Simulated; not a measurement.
## ThS in the rocksalt structure

Computed with an electronic-structure code (plane waves, PAW, 420 eV cutoff): HSE06, scalar-relativistic, no spin polarisation, 6×6×6 k-mesh, Gaussian smearing of 0.05 eV; PAW files: the program's generated set soft_2.

```
Th S
1.0
     0.00000    2.84591    2.84591
     2.84591    0.00000    2.84591
     2.84591    2.84591    0.00000
Th S
1 1
Direct
  0.50000 0.50000 0.50000
  0.00000 0.00000 0.00000
```

The start was a prototype's sites filled with these elements; the Crystallography Open Database holds the compound in this structure.

The volume is at zero pressure for this level.

The cell has space group Fm-3m (read at 0.01 Å). In it the stress is 0.00, 0.00, 0.00, 0.00, 0.00, 0.00 GPa and the largest force component 0.000 eV/Å. Each change below starts from this cell, without further relaxation. Stress is in GPa, positive in compression, in the order xx, yy, zz, yz, xz, xy; energies are counted from the cell above and are free energies with the smearing's entropy, which match forces and stress in a metal.

**Question.** One atom was moved along a Cartesian axis, and these forces appeared. Which atom, and about how far?
```
atom  Fx (eV/Å)      Fy     Fz
 Th1      0.000   0.389  0.000
  S2      0.000  -0.389  0.000
```

**Answer.** Atom 2 (S) is moved by 0.05 Å along y; the energy changes by 9.8 meV per cell. Moving the other atom the opposite way is the same thing.

**Question.** What stress follows from an engineering strain of 2 % in xz, atoms carried along?

**Answer.** -0.04, 0.08, -0.04, 0.00, 0.80, 0.00 GPa; the energy changes by -0.9 meV per cell.
The stress implies an energy change of -2.3 meV, which the run doesn't match: the electronic state changed under the strain or, in a metal, the mesh is too coarse, so no elastic constant can be read from it.

For elements this heavy, spin–orbit coupling would shift levels and gaps; it isn't included here. Pressures of hybrids are less tightly converged. For a metal under a hybrid functional this mesh is coarse.

Cost: 3 timed runs behind this (HSE06 single point; inputs of 2 atoms) took 21 s to 1.9 min of wall time each, on 4 threads of Arm Neoverse V1. Launch command: `dft run input.yaml --threads 4 --pin off --max-ram 8192MiB --backend cpu --events-out ev --progress --plain --runs-dir out`. The hosts were shared with other jobs. The program was a development build.
